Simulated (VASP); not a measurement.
# Driving VASP from ASE on CuO (Tenorite)

Do ASE scripts that read CuO (Tenorite) from different structure formats give one answer, and do several routes find one equilibrium volume? All runs use PBE. Left out of this account: 1 further run (fields: a reference on another mesh). The start is a cell from a database of measured crystal structures.

Program: VASP 6.6.1. Level of theory: PBE, no spin polarisation; plane waves and PAW (Cu, O). Results are calculated unless marked as measured.

## 1. The starting structure

The structure is monoclinic, space group Cc (No. 9). Conventional cell: a = 4.689 Å, b = 3.427 Å, c = 5.132 Å, α = 90.00°, β = 99.65°, γ = 90.00°. Nearest to Cu lie 4 O at 1.91 to 2.02 Å. Nearest to O lie 4 Cu at 1.91 to 2.02 Å. Farther neighbours and most contacts between anions are not listed.

Coordinates:

```cif
data_structure
_symmetry_space_group_name_H-M 'P 1'
_symmetry_Int_Tables_number 1
_cell_length_a 2.9040
_cell_length_b 2.9040
_cell_length_c 5.1321
_cell_angle_alpha 97.781
_cell_angle_beta 97.781
_cell_angle_gamma 72.316
_cell_volume 40.65
loop_
_atom_site_label
_atom_site_type_symbol
_atom_site_fract_x
_atom_site_fract_y
_atom_site_fract_z
_atom_site_occupancy
Cu1 Cu 0.00320 0.49680 0.00000 1
Cu2 Cu 0.49680 0.00320 0.50000 1
O3 O 0.57140 0.40560 0.25370 1
O4 O 0.40560 0.57140 0.75370 1
```

## 2. A single point (PBE, through ASE)

A single point through ASE, with the structure typed into the script.

File run.py:

```python
import numpy as np
from ase.calculators.vasp import Vasp
from ase import Atoms
from ase.dft.bandgap import bandgap

atoms = Atoms(['Cu', 'Cu', 'O', 'O'],
              cell=[[2.34465, -1.7134, 0.0], [2.34465, 1.7134, 0.0], [-0.86055436, 0.0, 5.05943639]],
              scaled_positions=[[0.0032, 0.4968, 0.0], [0.4968, 0.0032, 0.5], [0.5714, 0.4056, 0.2537], [0.4056, 0.5714, 0.7537]],
              pbc=True)

calc = Vasp(
    xc='pbe',
    pp='PBE',
    prec='Accurate',
    encut=520,
    ediff=1e-06,
    nelm=100,
    ismear=-1,
    sigma=0.05,
    lreal=False,
    algo='Normal',
    nbands=23,
    lasph=True,
    lorbit=11,
    lwave=False,
    lcharg=False,
    kpar=4,
    isif=2,
    pp_version='64',
    setups={'Cu': '', 'O': ''},
    kpts=(11, 11, 6),
    gamma=True,
    txt='vasp.out',
)
atoms.calc = calc

print("energy (eV):", round(atoms.get_potential_energy(), 6))
print("Fermi level (eV):", round(calc.get_fermi_level(), 4))
print("forces (eV/A):")
print(np.round(atoms.get_forces(), 4))
print("stress (GPa, Voigt, tension positive):", np.round(atoms.get_stress() * 160.21766, 3))
gap, p1, p2 = bandgap(calc, direct=False)
print("gap on the mesh (eV):", round(gap, 4))
```

The projector-augmented-wave data sets are Cu and O (PBE family, release 64).

Command:

```sh
export ASE_VASP_COMMAND="mpirun -np 4 vasp_std"
python run.py
```

Log:

```text
energy (eV): -19.479998
Fermi level (eV): 5.6877
forces (eV/A):
[[-0.6492  0.3639  0.2551]
 [-0.6492 -0.3639  0.2551]
 [ 0.6492  0.2697 -0.2551]
 [ 0.6492 -0.2697 -0.2551]]
stress (GPa, Voigt, tension positive): [-6.376 -6.989 -5.98  -0.     1.791 -0.   ]
gap on the mesh (eV): 0.0
```

The job ended after 26 s (4 MPI ranks of AMD EPYC 9R45, shared host; peak memory 1 GiB).

Lines that name or quote the potential files are left out of all logs, and their timing lines are given in words.

The INCAR that ASE wrote:

```
ENCUT = 520.000000
SIGMA = 0.050000
EDIFF = 1.00e-06
ALGO = Normal
GGA = PE
PREC = Accurate
ISIF = 2
ISMEAR = -1
KPAR = 4
LORBIT = 11
NBANDS = 23
NELM = 100
LASPH = .TRUE.
LCHARG = .FALSE.
LWAVE = .FALSE.
LREAL = .FALSE.
```

The KPOINTS that ASE wrote:

```
KPOINTS created by Atomic Simulation Environment
0
Gamma
11 11 6
0 0 0
```

VASP's own log, vasp.out:

```text
[banner, memory and clock lines left out]
running    4 mpi-ranks, on    1 nodes
 distrk:  each k-point on    1 cores,    4 groups
 distr:  one band on    1 cores,    1 groups

 POSCAR found type information on POSCAR CuO
 POSCAR found :  2 types and       4 ions
 LDA part: xc-table for (Slater+PW92), standard interpolation
 POSCAR, INCAR and KPOINTS ok, starting setup
 FFT: planning ... GRIDC
 FFT: planning ... GRID_SOFT
 FFT: planning ... GRID
 WAVECAR not read
 entering main loop
       N       E                     dE             d eps       ncg     rms          rms(c)
DAV:   1     0.298580346124E+03    0.29858E+03   -0.16738E+04  9855   0.235E+03
DAV:   2     0.133601217131E+02   -0.28522E+03   -0.26597E+03  9545   0.418E+02
DAV:   3    -0.244034909268E+02   -0.37764E+02   -0.35846E+02 12513   0.170E+02
DAV:   4    -0.256037153383E+02   -0.12002E+01   -0.11961E+01 11071   0.321E+01
DAV:   5    -0.256256175404E+02   -0.21902E-01   -0.21897E-01 12080   0.376E+00    0.174E+01
DAV:   6    -0.228699738448E+02    0.27556E+01   -0.42611E+01 13666   0.163E+02    0.132E+01
DAV:   7    -0.193805573716E+02    0.34894E+01   -0.10712E+01 11193   0.124E+02    0.270E+00
DAV:   8    -0.195275763366E+02   -0.14702E+00   -0.19945E+00  9986   0.994E+00    0.167E+00
DAV:   9    -0.194963346755E+02    0.31242E-01   -0.84550E-02 16544   0.793E+00    0.586E-01
DAV:  10    -0.194902077769E+02    0.61269E-02   -0.17647E-02 14344   0.248E+00    0.374E-01
DAV:  11    -0.194892414794E+02    0.96630E-03   -0.10026E-02 14453   0.942E-01    0.522E-02
DAV:  12    -0.194892574153E+02   -0.15936E-04   -0.39751E-04 11718   0.230E-01    0.287E-02
DAV:  13    -0.194892953855E+02   -0.37970E-04   -0.54807E-05 14340   0.752E-02    0.969E-03
DAV:  14    -0.194892935402E+02    0.18453E-05   -0.11197E-06  8167   0.468E-02    0.514E-03
DAV:  15    -0.194892934713E+02    0.68851E-07   -0.30537E-06  8119   0.168E-02
   1 F= -.19489293E+02 E0= -.19479998E+02  d E =-.185909E-01
```

OUTCAR, selected parts (step 2):

```text
ion  position               nearest neighbor table
   1  0.003  0.497  0.000-   4 1.91   3 1.93   4 1.98   3 2.02
   2  0.497  0.003  0.500-   3 1.91   4 1.93   3 1.98   4 2.02
   3  0.571  0.406  0.254-   2 1.91   1 1.93   2 1.98   1 2.02
   4  0.406  0.571  0.754-   1 1.91   2 1.93   1 1.98   2 2.02

  LATTYP: Found a base centered monoclinic cell.
 ALAT       =     4.6893000000
 B/A-ratio  =     0.7307700510
 C/A-ratio  =     1.0944277394
 COS(beta)  =    -0.1676807467

 Subroutine GETGRP returns: Found  2 space group operations
 (whereof  1 operations were pure point group operations)

The static configuration has the point symmetry C_1 .
 The point group associated with its full space group is C_1h.

 Found    204 irreducible k-points:

   k-points           NKPTS =    204   k-points in BZ     NKDIM =    204   number of bands    NBANDS=     23

   dimension x,y,z NGX =    24 NGY =   24 NGZ =   40
   dimension x,y,z NGXF=    48 NGYF=   48 NGZF=   80

   ENCUT  =  520.0 eV  38.22 Ry    6.18 a.u.   5.40  5.40  9.54*2*pi/ulx,y,z

   NELECT =      34.0000    total number of electrons

 k-points in reciprocal lattice and weights: KPOINTS created by Atomic Simulation Env
   0.00000000  0.00000000  0.00000000       0.001
   0.09090909  0.00000000 -0.00000000       0.006
   0.18181818  0.00000000  0.00000000       0.006
   0.27272727  0.00000000  0.00000000       0.006
   0.36363636  0.00000000 -0.00000000       0.006
   0.45454545  0.00000000 -0.00000000       0.006
   0.09090909  0.09090909 -0.00000000       0.003
   0.18181818  0.09090909  0.00000000       0.006
   0.27272727  0.09090909  0.00000000       0.006
[...]
0.45454545  0.45454545  0.50000000       0.003
  -0.45454545  0.45454545  0.50000000       0.003

 average (electrostatic) potential at core
       1 -65.6385       2 -65.6385       3 -70.3752       4 -70.3752

 E-fermi :   5.6877

 k-point     1 :       0.0000    0.0000    0.0000
  band No.  band energies     occupation
    ...
     12       3.1599      2.00000
     13       3.3629      2.00000
     14       3.4589      2.00000
     15       3.5423      2.00000
     16       4.0245      2.00000
     17       5.8971      0.02993
     18       6.5931      0.00000
     19       7.3908      0.00000
     20      11.7343      0.00000
     21      13.8331      0.00000
    ...

 k-point     2 :       0.0909    0.0000   -0.0000
  band No.  band energies     occupation
    ...
     12       3.3131      2.00000
     13       3.4576      2.00000
     14       3.5268      2.00000
     15       3.5830      2.00000
     16       4.0278      2.00000
     17       5.8095      0.16106
     18       6.5100      0.00000
     19       7.7211      0.00000
     20      12.1019      0.00000
     21      13.6410      0.00000
    ...

 k-point     3 :       0.1818    0.0000    0.0000
  band No.  band energies     occupation
    ...
     13       3.4715      2.00000
     14       3.7234      2.00000
     15       3.7813      2.00000
     16       4.0351      2.00000
     17       5.6431      1.41885
     18       6.3643      0.00000
     19       8.5411      0.00000
     20      12.9793      0.00000
     21      13.1166      0.00000
     22      16.8620      0.00000
    ...

  Total        1.6176325      1.7733547      1.5172551      0.0000000      0.0000000     -0.4543925
  in kB       63.7560688     69.8935765     59.7998739      0.0000000      0.0000000    -17.9090622
  external PRESSURE =      64.4831730 kB  Pullay stress =       0.0000000 kB

  energy-cutoff  :      520.00
  volume of cell :       40.65
      direct lattice vectors                 reciprocal lattice vectors
     2.344650000 -1.713400000  0.000000000     0.213251445 -0.291817439  0.036271720
     2.344650000  1.713400000  0.000000000     0.213251445  0.291817439  0.036271720
    -0.860554360  0.000000000  5.059436390     0.000000000  0.000000000  0.197650474

 POSITION                                       TOTAL-FORCE (eV/Angst)
 -----------------------------------------------------------------------------------
      1.17233      0.84573      0.00000        -0.649163      0.363932      0.255072
      0.74205     -0.84573      2.52972        -0.649163     -0.363932      0.255072
      2.07240     -0.28408      1.28358         0.649163      0.269706     -0.255072
      1.64212      0.28408      3.81330         0.649163     -0.269706     -0.255072
 -----------------------------------------------------------------------------------
    total drift:                               -0.000248      0.000000     -0.000478

  FREE ENERGIE OF THE ION-ELECTRON SYSTEM (eV)
  ---------------------------------------------------
  free  energy   TOTEN  =       -19.4892934713 eV

  energy  without entropy=      -19.4707025948  energy(sigma->0) =      -19.47999803

 total charge
# of ion       s       p       d       tot
------------------------------------------
    1        0.380   0.387   9.142   9.909
    2        0.380   0.387   9.142   9.909
    3        1.577   3.384   0.000   4.961
    4        1.577   3.384   0.000   4.961
--------------------------------------------------
tot          3.914   7.541  18.285  29.739

[... 3 further parts left out ...]
```

This run has no spin polarisation, although Cu can carry a moment. At this level the cell is under a pressure of 6.4 GPa, so at these settings it is away from equilibrium. Oxides and halides of Cu are often magnetic insulators, and a metal at this level, without U or exact exchange, may be an artefact.

This step gave:

| Property | Result |
| --- | --- |
| SCF cycles | 15 |
| electrons | 34 |
| bands | 23 |
| irreducible k-points | 204 |
| symmetry operations | 2 |
| free energy (TOTEN) | -19.49 eV |
| energy at zero smearing | -19.48 eV |
| Fermi energy | 5.688 eV |
| pressure | 6.448 GPa |
| metallic | yes |

Force by atom:

| atom | x (eV/Å) | y (eV/Å) | z (eV/Å) | size |
| --- | --- | --- | --- | --- |
| Cu1 | -0.649 | 0.364 | 0.255 | 0.787 |
| Cu2 | -0.649 | -0.364 | 0.255 | 0.787 |
| O3 | 0.649 | 0.270 | -0.255 | 0.748 |
| O4 | 0.649 | -0.270 | -0.255 | 0.748 |

The pressure is 6.45 GPa and the largest force 0.787 eV/Å, so the cell is not at a minimum at these settings.

## 3. A single point (PBE, through ASE), try 2

System of this step: CuO (Tenorite). It takes space group Cc (No. 9, monoclinic). The conventional cell has a = 4.689 Å, b = 3.427 Å, c = 5.132 Å, α = 90.00°, β = 99.65°, γ = 90.00°. Nearest to Cu lie 4 O at 1.91 to 2.02 Å. O has 4 Cu at 1.91 to 2.02 Å nearest. Farther neighbours and most contacts between anions are not listed.

The single point through ASE, with the structure read from a CIF with its space group. The file expands to the conventional cell of 8 atoms, on a 5×7×5 mesh.

run.py: that of step 2 with these lines changed.

```diff
@@ -2,9 +2,6 @@
 from ase.calculators.vasp import Vasp
-from ase import Atoms
+from ase.io import read
 from ase.dft.bandgap import bandgap
 
-atoms = Atoms(['Cu', 'Cu', 'O', 'O'],
-              cell=[[2.34465, -1.7134, 0.0], [2.34465, 1.7134, 0.0], [-0.86055436, 0.0, 5.05943639]],
-              scaled_positions=[[0.0032, 0.4968, 0.0], [0.4968, 0.0032, 0.5], [0.5714, 0.4056, 0.2537], [0.4056, 0.5714, 0.7537]],
-              pbc=True)
+atoms = read('CuO.cif')
 
@@ -21,3 +18,3 @@
     algo='Normal',
-    nbands=23,
+    nbands=42,
     lasph=True,
@@ -30,3 +27,3 @@
     setups={'Cu': '', 'O': ''},
-    kpts=(11, 11, 6),
+    kpts=(5, 7, 5),
     gamma=True,
```

File CuO.cif:

```cif
data_CuO
_cell_length_a 4.68930000
_cell_length_b 3.42680000
_cell_length_c 5.13210000
_cell_angle_alpha 90.00000000
_cell_angle_beta 99.65300000
_cell_angle_gamma 90.00000000
_space_group_name_H-M_alt 'Cc'
_space_group_name_Hall 'C -2yc'
_space_group_IT_number 9
loop_
_space_group_symop_operation_xyz
'x,y,z'
'x,-y,z+1/2'
'x+1/2,y+1/2,z'
'x+1/2,-y+1/2,z+1/2'
loop_
_atom_site_label
_atom_site_type_symbol
_atom_site_symmetry_multiplicity
_atom_site_Wyckoff_symbol
_atom_site_fract_x
_atom_site_fract_y
_atom_site_fract_z
_atom_site_occupancy
Cu1 Cu 4 a 0.2500000000 0.2468000000 0.0000000000 1
O1 O 4 a 0.4885000000 0.9171000000 0.2537000000 1
```

Log:

```text
energy (eV): -38.956663
Fermi level (eV): 5.6838
forces (eV/A):
[[-0.6525  0.3642  0.254 ]
 [-0.6525 -0.3642  0.254 ]
 [-0.6525  0.3642  0.254 ]
 [-0.6525 -0.3642  0.254 ]
 [ 0.6525  0.2696 -0.254 ]
 [ 0.6525 -0.2696 -0.254 ]
 [ 0.6525  0.2696 -0.254 ]
 [ 0.6525 -0.2696 -0.254 ]]
stress (GPa, Voigt, tension positive): [-6.069 -6.77  -5.608 -0.     1.797 -0.   ]
gap on the mesh (eV): 0.0
```

It took 28 s on 4 MPI ranks; peak memory 1 GiB; 1.7 min of CPU time.

The INCAR that ASE wrote:

```
ENCUT = 520.000000
SIGMA = 0.050000
EDIFF = 1.00e-06
ALGO = Normal
GGA = PE
PREC = Accurate
ISIF = 2
ISMEAR = -1
KPAR = 4
LORBIT = 11
NBANDS = 42
NELM = 100
LASPH = .TRUE.
LCHARG = .FALSE.
LWAVE = .FALSE.
LREAL = .FALSE.
```

ASE turned this into the KPOINTS:

```
KPOINTS created by Atomic Simulation Environment
0
Gamma
5 7 5
0 0 0
```

VASP's own log, vasp.out:

```text
[banner, memory and clock lines left out]
running    4 mpi-ranks, on    1 nodes
 distrk:  each k-point on    1 cores,    4 groups
 distr:  one band on    1 cores,    1 groups

 POSCAR found type information on POSCAR CuO
 POSCAR found :  2 types and       8 ions
 LDA part: xc-table for (Slater+PW92), standard interpolation
 POSCAR, INCAR and KPOINTS ok, starting setup
 FFT: planning ... GRIDC
 FFT: planning ... GRID_SOFT
 FFT: planning ... GRID
 WAVECAR not read
 entering main loop
       N       E                     dE             d eps       ncg     rms          rms(c)
DAV:   1     0.800286743101E+03    0.80029E+03   -0.31479E+04  4408   0.259E+03
DAV:   2     0.111968971344E+03   -0.68832E+03   -0.65527E+03  4384   0.551E+02
DAV:   3    -0.382821599521E+02   -0.15025E+03   -0.14242E+03  5700   0.266E+02
DAV:   4    -0.510765721167E+02   -0.12794E+02   -0.12484E+02  6756   0.831E+01
DAV:   5    -0.512516782516E+02   -0.17511E+00   -0.17468E+00  6384   0.133E+01    0.246E+01
DAV:   6    -0.454563422293E+02    0.57953E+01   -0.10227E+02  6582   0.179E+02    0.183E+01
DAV:   7    -0.385920647672E+02    0.68643E+01   -0.23511E+01  5510   0.135E+02    0.412E+00
DAV:   8    -0.390524338119E+02   -0.46037E+00   -0.57540E+00  4998   0.129E+01    0.249E+00
DAV:   9    -0.389963959374E+02    0.56038E-01   -0.27119E-01  7758   0.102E+01    0.993E-01
DAV:  10    -0.389788873729E+02    0.17509E-01   -0.55733E-02  7092   0.411E+00    0.608E-01
DAV:  11    -0.389762351849E+02    0.26522E-02   -0.35009E-02  6660   0.124E+00    0.941E-02
DAV:  12    -0.389763391438E+02   -0.10396E-03   -0.19097E-03  5684   0.466E-01    0.599E-02
DAV:  13    -0.389764398060E+02   -0.10066E-03   -0.48054E-04  6200   0.278E-01    0.302E-02
DAV:  14    -0.389764129204E+02    0.26886E-04   -0.68871E-05  5954   0.100E-01    0.914E-03
DAV:  15    -0.389764122586E+02    0.66182E-06   -0.43622E-06  5038   0.283E-02
   1 F= -.38976412E+02 E0= -.38956663E+02  d E =-.394994E-01
```

From OUTCAR (step 3):

```text
  LATTYP: Found a simple monoclinic cell.
 ALAT       =     4.6893000000
 B/A-ratio  =     0.7307700510
 C/A-ratio  =     1.0944277397
 COS(beta)  =    -0.1676807457

 Found     52 irreducible k-points:

   k-points           NKPTS =     52   k-points in BZ     NKDIM =     52   number of bands    NBANDS=     42

   dimension x,y,z NGX =    36 NGY =   28 NGZ =   40
   dimension x,y,z NGXF=    72 NGYF=   56 NGZF=   80

   ENCUT  =  520.0 eV  38.22 Ry    6.18 a.u.   8.72  6.37  9.54*2*pi/ulx,y,z

   NELECT =      68.0000    total number of electrons

 E-fermi :   5.6838

 k-point     1 :       0.0000    0.0000    0.0000
  band No.  band energies     occupation
    ...
     29       3.5617      2.00000
     30       4.0027      2.00000
     31       4.0252      2.00000
     32       4.4535      2.00000
     33       5.0274      2.00000
     34       5.8961      0.02821
     35       6.5948      0.00000
     36       6.7438      0.00000
     37       7.3909      0.00000
     38       9.0693      0.00000
    ...

 k-point     2 :       0.2000    0.0000    0.0000
  band No.  band energies     occupation
    ...
     29       3.7384      2.00000
     30       3.9997      2.00000
     31       4.1700      2.00000
     32       4.1783      2.00000
     33       4.9575      2.00000
     34       5.8752      0.04253
     35       6.2719      0.00002
     36       6.5996      0.00000
     37       7.9734      0.00000
     38       9.5024      0.00000
    ...

  Total        3.0796670      3.4352485      2.8457406      0.0000000      0.0000000     -0.9118881
  in kB       60.6897605     67.6970621     56.0798681      0.0000000      0.0000000    -17.9702123
  external PRESSURE =      61.4888969 kB  Pullay stress =       0.0000000 kB

  energy-cutoff  :      520.00
  volume of cell :       81.30
      direct lattice vectors                 reciprocal lattice vectors
     4.689300000  0.000000000  0.000000000     0.213251445  0.000000000  0.036271720
     0.000000000  3.426800000  0.000000000     0.000000000  0.291817439  0.000000000
    -0.860554355  0.000000000  5.059436393     0.000000000  0.000000000  0.197650474

 POSITION                                       TOTAL-FORCE (eV/Angst)
 -----------------------------------------------------------------------------------
      1.17233      0.84573      0.00000        -0.652504      0.364216      0.254049
      0.74205      2.58107      2.52972        -0.652504     -0.364216      0.254049
      3.51698      2.55913      0.00000        -0.652504      0.364216      0.254049
      3.08670      0.86767      2.52972        -0.652504     -0.364216      0.254049
      2.07240      3.14272      1.28358         0.652504      0.269586     -0.254049
      1.64212      0.28408      3.81330         0.652504     -0.269586     -0.254049
      4.41705      1.42932      1.28358         0.652504      0.269586     -0.254049
      3.98677      1.99748      3.81330         0.652504     -0.269586     -0.254049
 -----------------------------------------------------------------------------------
    total drift:                               -0.000543      0.000000     -0.000991

  FREE ENERGIE OF THE ION-ELECTRON SYSTEM (eV)
  ---------------------------------------------------
  free  energy   TOTEN  =       -38.9764122586 eV

  energy  without entropy=      -38.9369128758  energy(sigma->0) =      -38.95666257

 total charge
# of ion       s       p       d       tot
------------------------------------------
    1        0.380   0.387   9.142   9.909
    2        0.380   0.387   9.142   9.909
    3        0.380   0.387   9.142   9.909
    4        0.380   0.387   9.142   9.909
    5        1.577   3.384   0.000   4.961
    6        1.577   3.384   0.000   4.961
    7        1.577   3.384   0.000   4.961
    8        1.577   3.384   0.000   4.961
--------------------------------------------------
tot          7.827  15.082  36.569  59.477

[... 2 parts as in an earlier step ...]

[... 7 further parts left out ...]
```

The k-mesh is coarse for a metal. At this level the cell is under a pressure of 6.1 GPa, so at these settings it is away from equilibrium.

This step gave:

- electrons: 68
- bands: 42
- irreducible k-points: 52
- free energy (TOTEN): -38.98 eV
- energy at zero smearing: -38.96 eV
- Fermi energy: 5.684 eV
- pressure: 6.149 GPa

Force by atom:

| atom | x (eV/Å) | y (eV/Å) | z (eV/Å) | size |
| --- | --- | --- | --- | --- |
| Cu1 | -0.653 | 0.364 | 0.254 | 0.789 |
| Cu2 | -0.653 | -0.364 | 0.254 | 0.789 |
| Cu3 | -0.653 | 0.364 | 0.254 | 0.789 |
| Cu4 | -0.653 | -0.364 | 0.254 | 0.789 |
| O5 | 0.653 | 0.270 | -0.254 | 0.750 |
| O6 | 0.653 | -0.270 | -0.254 | 0.750 |
| O7 | 0.653 | 0.270 | -0.254 | 0.750 |
| O8 | 0.653 | -0.270 | -0.254 | 0.750 |

The energy lies +0.42 meV an atom from the first script, since this cell and mesh sample the zone at other points.

[end of part 1 of 3]

[Lines on the potential files, build, host, timing and source positions are cut from VASP's logs without a mark.]

[Logs are printed without paths, hosts, clocks, repeated set-up lines and the standing remarks that a program may print on its own settings, such as how far it seeks lower states.]

[Hosts, paths, dates, database ids (printed as entryN), source tags and the programs' standing remarks are cut or masked in the printed files.]

[A measured line is paired with the nearest computed mode of its activity, which favours agreement.]

[In band tables of VASP the shares of atoms and orbitals are scaled to a sum of 1 inside the atoms' spheres.]
